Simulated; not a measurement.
Level of theory: DFT PBE, scalar-relativistic, plane waves, PAW. Cutoff 420 eV, Γ-centred meshes of about 0.25 Å⁻¹ or finer for metals and 0.3 Å⁻¹ for insulators (2π included), Gaussian smearing. These runs have no spin polarisation.

Temperature and zero-point effects are left out.

Compare these two cells of VMoN₂, each relaxed at this level.

A.

```
CELL_PARAMETERS angstrom
1.42655 0.82362 5.35779
-1.42655 0.82362 5.35779
0.00000 -1.64724 5.35779
ATOMIC_POSITIONS crystal
V 0.16686 0.16686 0.16686
Mo 0.99966 0.99966 0.99966
N 0.75176 0.75176 0.75176
N 0.58182 0.58182 0.58182
```

B.

```
CELL_PARAMETERS angstrom
2.80947 0.00000 0.00000
-1.40474 2.43307 0.00000
0.00000 0.00000 5.48808
ATOMIC_POSITIONS crystal
V 0.00000 0.00000 0.00000
Mo 0.00000 0.00000 0.50000
N 0.66667 0.33333 0.76492
N 0.33333 0.66667 0.23508
```

Question: Which form is favoured at zero pressure, and by what margin per atom?

Answer: B is lower, by 82 meV/atom. A has space group R3m (No. 160), 9.4 Å³/atom and no gap on its mesh; B has space group P-3m1 (No. 164), 9.4 Å³/atom and no gap. In A, around V lie 6 N at 2.11 Å, 1 Mo at 2.69 Å, 6 V at 2.85 Å and 3 Mo at 3.14 Å; Mo has 6 N at 2.14 Å, 1 V at 2.69 Å, 6 Mo at 2.85 Å and 3 V at 3.14 Å; around N on its first site lie 3 V at 2.11 Å and 3 Mo at 2.14 Å; 1 more site not described. In B, V is surrounded by 6 N at 2.07 Å, 2 Mo at 2.74 Å and 6 V at 2.81 Å; Mo has 6 N at 2.18 Å, 2 V at 2.74 Å and 6 Mo at 2.81 Å; N has 3 V at 2.07 Å and 3 Mo at 2.18 Å. Both come from trial cells of a structure search, whose lowest cell (P-6m2, 9.4 Å³/atom) lies 17 meV/atom below the lower of the two.

Trial moments fell under 0.15 μB along the way in R3m and P-3m1; another start might hold them. Cells relaxed within their symmetry can be saddle points. Some types were kept out of the candidates beforehand, so the set may lack a known form.

Run times: 5 of the runs behind this (PBE cell relaxation; inputs of 4 atoms) took 18 to 87 s of wall time each (median 42 s), on one thread of Intel Xeon Platinum 8488C (Sapphire Rapids). Launch command: `dft run input.yaml --threads 1 --pin off --max-ram 2560MiB --backend cpu --events-out ev --progress --plain --runs-dir out`. The hosts were shared with other jobs. The program was a development build.
